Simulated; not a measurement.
Density of states of AsP

```cif
data_structure
_symmetry_space_group_name_H-M 'P6_3mc'
_symmetry_Int_Tables_number 186
_cell_length_a 4.4422
_cell_length_b 4.4422
_cell_length_c 5.4598
_cell_angle_alpha 90.000
_cell_angle_beta 90.000
_cell_angle_gamma 120.000
_cell_volume 93.31
loop_
_atom_site_label
_atom_site_type_symbol
_atom_site_symmetry_multiplicity
_atom_site_Wyckoff_symbol
_atom_site_fract_x
_atom_site_fract_y
_atom_site_fract_z
_atom_site_occupancy
As1 As 2 b 0.33333 0.66667 0.97176 1
P1 P 2 b 0.33333 0.66667 0.40424 1
```

The runs use the primitive cell with vectors (4.442, 0.000, 0.000), (-2.221, 3.847, 0.000), (0.000, 0.000, 5.460) Å, to which the k mesh refers.

The cell was built from the wurtzite type and relaxed in the same program, and has space group P6_3mc; it needn't be a known or the stable phase.

All numbers below come from an electronic-structure code, DFT, PBE, all-electron LAPW, scalar-relativistic.

The runs use a Γ-centred 12×12×7 k mesh, Fermi–Dirac smearing of 0.05 eV, basis error target 1 meV/atom, no spin polarisation.

States per eV and cell, averaged over 0.6 eV, from -10.0 to 4.2 eV, with energies (bin centres) from the Fermi level; empty bins are left out. 

```tsv
E (eV)	total
-9.8	1.46
-9.2	0.95
-8.6	0.91
-8.0	0.55
-7.4	0.37
-6.8	0.23
-6.2	0.81
-5.6	2.09
-5.0	2.18
-4.4	2.24
-3.8	2.37
-3.2	2.55
-2.6	2.73
-2.0	1.06
-1.4	1.69
-0.8	1.35
-0.2	1.41
0.4	1.50
1.0	2.41
1.6	3.29
2.2	2.74
2.8	2.28
3.4	2.10
4.0	2.00
```

The run behind this (4 atoms in its input) needed 2.7 min of wall time on one thread (processor not recorded). The program was a development build.
